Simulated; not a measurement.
Relaxed sheet of ZnO (a trial structure of the honeycomb type), cell area A = 9.266 Å²:

```xyz
2
Lattice="3.2709 0.0000 0.0000 -1.6355 2.8327 0.0000 0.0000 0.0000 28.0000" Properties=species:S:1:pos:R:3 pbc="T T F"
Zn    0.0000    1.8885   14.0000
O     1.6355    0.9442   14.0000
```

Level of theory: DFT PBE+D3(BJ), scalar-relativistic, plane waves, PAW. Settings: cutoff 420 eV, Γ-centred mesh 12×12×1 on the computed 2-atom cell, Gaussian smearing of 0.02 eV; no spin polarisation. No periodic images along c.

Under strain along x with y held, atoms relaxed, stress positive in compression; ΔE is the free energy at this smearing, of which the stress is the derivative:

```csv
strain (%),σxx (N/m),σyy (N/m),ΔE (meV/cell),thickness (Å)
-2,1.791,1.303,10.28,0.000
+2,-1.697,-1.088,9.89,0.000
```

Question: Which in-plane elastic constants follow from the stresses?

Answer: Central differences over Δε = 0.04 give C11 = 87.2 N/m from the stress along the strain and C12 = 59.8 N/m from the stress across it. The sheet is hexagonal, so C22 = C11: Poisson's ratio is C12/C11 = 0.69, Young's modulus (C11² − C12²)/C11 = 46 N/m and the shear modulus (C11 − C12)/2 = 13.7 N/m.

Question: Do the energies agree?

Answer: The second difference [ΔE(−ε) + ΔE(+ε)]/(A·ε²) = (10.28 + 9.89) meV/(9.266 Å² × 0.0004) × 16.02 N/m per eV/Å² = 87.2 N/m should equal C11 = 87.2 N/m; they differ by 0.0 %, so the two routes agree. The stress in compression and in tension differ in size because of the third-order constants.

Question: The gap on the k mesh is 1.591 eV at −2 %, 1.657 eV unstrained and 1.590 eV at +2 %. What is its slope?

Answer: On the stretched side -33 meV a percent, on the compressed side 33 meV a percent. The slopes differ, though both band edges stay at the same k points of the mesh: the gap curves with strain, or bands of different character cross there.

Wall time of the runs with 2 atoms in the input, where recorded: PBE+D3(BJ) cell relaxation, 59 s on one thread of Intel Xeon at 2.5 GHz (Skylake/Cascade Lake); PBE+D3(BJ) relaxation (3 runs), 75 to 89 s each on one thread of Intel Xeon at 2.7 GHz. Launch command: `dft run input.yaml --threads 1 --pin off --max-ram 2560MiB --backend cpu --events-out ev --progress --plain --runs-dir out`. Each time covers all that its run computed. The hosts were shared, so the times are rough. The program was a development build.
